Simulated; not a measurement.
Computed with DFT PBE, scalar-relativistic, plane waves, PAW. All cells share a 420 eV cutoff and Γ-centred k meshes spaced at most about 0.3 Å⁻¹ (about 0.25 or finer for metals, 2π included). No spin polarisation.

Temperature and zero-point effects are left out.

Compare these two cells of Zn2B3, each relaxed at this level.

1.

Space group Pmmn:1 (No. 59). a = 4.787 Å, b = 6.751 Å, c = 3.571 Å, α = 90.00°, β = 90.00°, γ = 90.00°
```csv
atom,site,symmetry,x,y,z
Zn,4e,m..,0.0000,0.1988,0.3361
B,4f,.m.,0.8314,0.0000,0.8253
B,2b,mm2,0.5000,0.0000,0.8481
```

2.

Space group C2/m (No. 12). a = 11.058 Å, b = 3.459 Å, c = 2.886 Å, α = 90.00°, β = 102.08°, γ = 90.00°
| atom | site | symmetry | x | y | z |
| --- | --- | --- | --- | --- | --- |
| Zn | 4i | m | 0.6738 | 0.0000 | 0.6648 |
| B | 2c | 2/m | 0.0000 | 0.0000 | 0.5000 |
| B | 4g | 2 | 0.0000 | 0.2550 | 0.0000 |

Question: Which is lower in energy, and by how much?

Answer: Cell 2 is lower, by 169 meV/atom. Cell 1 has space group Pmmn (No. 59), 11.5 Å³/atom and no gap on its mesh; cell 2 has space group C2/m (No. 12), 10.8 Å³/atom and no gap. Counting B atoms around Zn (those within 1.25 times the shortest such distance or 1.15 times the sum of covalent radii; a plus sign parts nearer from farther groups; the shortest distance is added where it is long for a bond), cell 1 has Zn 1+4+2 and cell 2 has Zn 6 from 2.5 Å. Cell 1 holds B–B chains (shortest 1.59 Å); cell 2 holds B–B nets (shortest 1.69 Å). The denser one is the lower, and pressure would at first widen the difference. Even the lower one lies +0.27 eV/atom against the reference forms of the elements (uncorrected), so neither is stable at this level. Origin: cell 1, invented; cell 2, invented, then shaken at random and relaxed again.

Cells relaxed within their symmetry can be saddle points.
